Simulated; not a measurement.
Theory: DFT PBE, scalar-relativistic, plane waves, PAW. Settings: cutoff 420 eV, Γ-centred meshes spaced at most about 0.3 Å⁻¹, and about 0.25 Å⁻¹ or finer for metals (2π included), Gaussian smearing. No spin polarisation.

These are static total energies at zero pressure.

Compare these two cells of Ti3Si4Ni, each relaxed at this level.

A.

```
Ti Si Ni
1.0
     3.40009    0.00000    0.00000
     0.00000    6.32403    0.00000
     0.00000    0.00000    5.27323
Ti Si Ni
3 4 1
Cartesian
  1.7000 3.1620 1.9732
  0.0000 1.5011 3.3547
  0.0000 4.8229 3.3547
  1.7000 3.1620 4.5935
  1.7000 0.0000 4.6131
  0.0000 1.4930 0.7268
  0.0000 4.8311 0.7268
  1.7000 0.0000 1.7500
```

B.

```
Ti Si Ni
1.0
     4.79910    0.00000    0.00000
     0.01657    4.85954    0.00000
     1.09464    0.58905    4.82764
Ti Si Ni
3 4 1
Cartesian
  2.1288 1.0635 1.7150
  4.5399 1.6693 3.3424
  3.4225 3.2201 0.3362
  3.6144 4.0447 2.7693
  4.4591 0.7541 0.9226
  1.1501 3.4649 1.7126
  2.1661 2.5575 4.1813
  2.1604 5.0203 4.3312
```

Task: Which form is favoured at zero pressure, and by what margin per atom?

Result: B is lower, by 131 meV/atom. A has space group Pmm2 (No. 25), 14.2 Å³/atom and no gap on its mesh; B has space group P1 (No. 1), 14.1 Å³/atom and no gap. Counting Si atoms around Ni and Ti (those within 1.25 times the shortest such distance or 1.15 times the sum of covalent radii, 1.27 where that leaves under three; a plus sign parts nearer from farther groups; a slash parts the counts of unlike sites), A has Ti 6, Ni 5+1 and B has Ti 7/8, Ni 5. B holds Si–Si chains (shortest 2.43 Å); in A the shortest Si–Si distance is 2.65 Å, near bonding range too. In A, Ti on a site of symmetry mm2 has 6 Si at 2.62–2.69 Å, 4 Ti at 2.75 Å, 2 Ni at 3.17 Å and 2 Ti at 3.40 Å; around Si on a site of symmetry mm2 lie 6 Ti at 2.62–2.68 Å, 4 Si at 2.77 Å, 2 Si at 3.16 Å and 2 Si at 3.40 Å; Ni has 5 Si at 2.41–2.48 Å, 4 Ti at 2.78 Å, 1 Si at 2.86 Å and 2 Ti at 3.17 Å; 3 more sites not described. In B, Ti on its first site has 7 Si at 2.48–2.88 Å, 2 Ni at 2.77–2.88 Å and 3 Ti at 2.87–2.97 Å; around Si on its first site lie 1 Ni at 2.35 Å, 4 Si at 2.51–2.74 Å and 5 Ti at 2.57–2.72 Å; Ni has 5 Si at 2.31–2.47 Å and 6 Ti at 2.77–3.00 Å; 5 more sites not described. Origin: A, invented; B, invented, then shaken at random and relaxed again.

A magnetic state wasn't ruled out in cells without spin, among them P1. Cells relaxed within their symmetry can be saddle points.
